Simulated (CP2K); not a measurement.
Runs of CP2K 2026.2 on TiTe. It takes space group Pm-3m (No. 221, cubic). The conventional cell has a = 3.631 Å, b = 3.631 Å, c = 3.631 Å, α = 90.00°, β = 90.00°, γ = 90.00°. Around Ti (site symmetry m-3m) lie 8 Te at 3.14 Å. Around Te (site symmetry m-3m) lie 8 Ti at 3.14 Å. The cell comes from a database or a generator and needn't be the stable form of this composition.

| potentials or basis | gap on the mesh (eV) | pressure (GPa) |
| --- | --- | --- |
| GTH_POTENTIALS Ti GTH-PBE-q12, Te GTH-PBE-q6; DZVP-MOLOPT-SR-GTH basis | none | -9.8 |
| POTENTIAL_UZH Ti GTH-PBE-q12, Te GTH-PBE-q6; TZVP-MOLOPT-PBE-GTH basis | none | (a) |
| GTH_POTENTIALS Ti GTH-PBE-q12, Te GTH-PBE-q6; TZVP-MOLOPT-SR-GTH basis | none | -10.1 |
| POTENTIAL_UZH Ti GTH-PBE-q12, Te GTH-PBE-q6; TZV2P-MOLOPT-PBE-GTH basis | none | -10.4 |
| POTENTIAL_UZH Ti GTH-PBE-q12, Te GTH-PBE-q6; ccGRB-D basis | none | (b) |

Alike in all rows: task single point; level PBE; no spin polarisation; cell as given; k mesh 7 × 7 × 7; smearing fermi-dirac 0.05 eV.

Estimate the missing entries.

(a) -10.0; (b) -9.5.

Caveats: the basis of atomic orbitals isn't converged, which shifts pressures, moduli and gaps.

A k mesh can miss the band edges, and the runs leave out spin-orbit coupling on Te.

A gap of «none» marks a metal or a gap under the smearing width.

Time and hardware: 5 timed runs behind this (PBE single point; inputs of 2 atoms) took 9.1 to 25 s of wall time each (median 14 s), on one thread of Arm Neoverse V2. Launch command: `OMP_NUM_THREADS=1 cp2k.psmp -i tite_scf.inp -o tite_scf.out`. The hosts were shared, so the times are rough.
